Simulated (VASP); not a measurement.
SiH8N2F6:

```xyz
17
Lattice="0.0000 4.1975 4.1975 4.1975 0.0000 4.1975 4.1975 4.1975 0.0000" Properties=species:S:1:pos:R:3 pbc="T T T"
Si    0.0000    0.0000    0.0000
F     1.7000    4.1975    4.1975
F     6.6950    4.1975    4.1975
F     4.1975    1.7000    4.1975
F     4.1975    6.6950    4.1975
F     4.1975    4.1975    1.7000
F     4.1975    4.1975    6.6950
N     2.0987    2.0987    2.0987
N     6.2962    6.2962    6.2962
H     2.6934    2.6934    2.6934
H     5.7016    5.7016    5.7016
H     2.6934    1.5041    1.5041
H     5.7016    6.8909    6.8909
H     1.5041    2.6934    1.5041
H     6.8909    5.7016    6.8909
H     1.5041    1.5041    2.6934
H     6.8909    6.8909    5.7016
```

The cell comes from a database or a generator and needn't be the stable form of this composition.

| Item | Value |
| --- | --- |
| Program | VASP 6.6.1 |
| Task | relaxation of cell and atoms |
| Functional | PBEsol |
| Potentials or basis | VASP PAW PBE potentials, release 64 (Si, F, N, H) |
| Cutoff | 600 eV |
| k mesh | 4 × 4 × 4 |
| Occupations | gaussian, width 0.05 eV |
| Spin | no spin polarisation |

At the start: pressure -0.1 GPa; volume 8.70 Å³/atom.

How do energy, volume and symmetry change on relaxing?

Over 8 steps the energy falls by 7.7 meV/atom and the volume is 7.85 Å³/atom (-9.8 %); space group Fm-3m (No. 225, to 0.05 Å).

The path:
| step | energy change (eV) | largest force (eV/Å) | pressure (GPa) | volume (Å³) |
| --- | --- | --- | --- | --- |
| 1 | 0.0000 | 0.4867 | -0.11 | 147.91 |
| 2 | -0.0259 | 0.1262 | -2.59 | 147.79 |
| 3 | -0.0276 | 0.0240 | -2.10 | 147.81 |
| 4 | -0.0526 | 0.1830 | -1.39 | 145.44 |
| 5 | -0.0661 | 0.4570 | -0.35 | 142.44 |
| 6 | -0.0780 | 0.4096 | -0.34 | 141.52 |
| 7 | -0.1066 | 0.2713 | -0.28 | 138.80 |
| 8 | -0.1307 | 0.0085 | 0.03 | 133.47 |

Final structure:
```
Si F N H
1.0
     0.00000    4.05620    4.05620
     4.05620    0.00000    4.05620
     4.05620    4.05620    0.00000
Si F N H
1 6 2 8
Cartesian
  4.0562 0.0000 4.0562
  1.7142 4.0562 4.0562
  6.3982 4.0562 4.0562
  4.0562 1.7142 4.0562
  4.0562 6.3982 4.0562
  4.0562 4.0562 1.7142
  4.0562 4.0562 6.3982
  2.0281 2.0281 2.0281
  6.0843 6.0843 6.0843
  2.6234 2.6234 2.6234
  5.4890 5.4890 5.4890
  2.6234 1.4328 1.4328
  5.4890 6.6796 6.6796
  1.4328 2.6234 1.4328
  6.6796 5.4890 6.6796
  1.4328 1.4328 2.6234
  6.6796 6.6796 5.4890
```

Caveat: the PAW data sets were made with another functional, which shifts forces and pressure a little.

Timing: the PBEsol cell relaxation behind this (17 atoms in its input) took 4.9 min (wall time) on one MPI rank of Intel Xeon Platinum 8488C (Sapphire Rapids). Launch command: `mpirun -np 1 vasp_std > vasp.out`. The host was shared, so the time is rough.
